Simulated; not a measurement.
Computed with an electronic-structure code, DFT PBE, scalar-relativistic, plane waves, PAW. Settings: cutoff 420 eV, Γ-centred meshes spaced at most about 0.3 Å⁻¹, and about 0.25 Å⁻¹ or finer for metals (2π included), Gaussian smearing. No spin polarisation in the final relaxations.

All energies are static (0 K, no zero-point motion).

Two relaxed structures of Si2P:

A. Space group P4/nmm (No. 129), tetragonal, a = 3.444 Å, c = 8.332 Å. Si on a site of symmetry -4m2 is surrounded by 4 Si at 2.44 Å; around Si on a site of symmetry 4mm lie 5 P at 2.39–2.44 Å; P is surrounded by 5 Si at 2.39–2.44 Å.

B. Space group I4/mmm (No. 139), tetragonal, a = 4.318 Å, c = 5.275 Å. Si has 4 P at 2.53 Å, 2 Si at 2.64 Å and 4 Si at 3.05 Å; around P lie 8 Si at 2.53 Å.

Question: Which would you expect to be lower, and how large is the difference?

Answer: A is lower, by 246 meV/atom. A has space group P4/nmm (No. 129), 16.5 Å³/atom and no gap on its mesh; B has space group I4/mmm (No. 139), 16.4 Å³/atom and no gap. Counting P atoms around Si (those within 1.25 times the shortest such distance or 1.15 times the sum of covalent radii; the shortest distance is added where it is long for a bond; a slash parts the counts of unlike sites), A has Si 4 from 3.5 Å/5 and B has Si 4. A holds Si–Si nets (shortest 2.44 Å); in B the shortest Si–Si distance is 2.64 Å, near bonding range too. Even the lower one lies +0.33 eV/atom against the reference forms of the elements (uncorrected), so neither is stable at this level. Both come from invented guesses.

Weakly bound directions are ill-defined at this level, which has no dispersion term (P4/nmm), and this can change margins and order among such cells. In I4/mmm an odd number of electrons in the primitive cell allows no gap without spin; a larger cell or a magnetic state could open one. A magnetic state wasn't ruled out in cells without spin, among them I4/mmm. Cells relaxed within their symmetry can be saddle points.

Cost: of two of the runs behind this (PBE cell relaxation; inputs of 3 to 6 atoms), the shorter took 2 min of wall time and the longer 2.1 min, on one thread of AMD EPYC 7R43 (Zen 3). Launch command: `dft run input.yaml --threads 1 --pin off --max-ram 2560MiB --backend cpu --events-out ev --progress --plain --runs-dir out`. The hosts were shared with other jobs. The program was a development build.
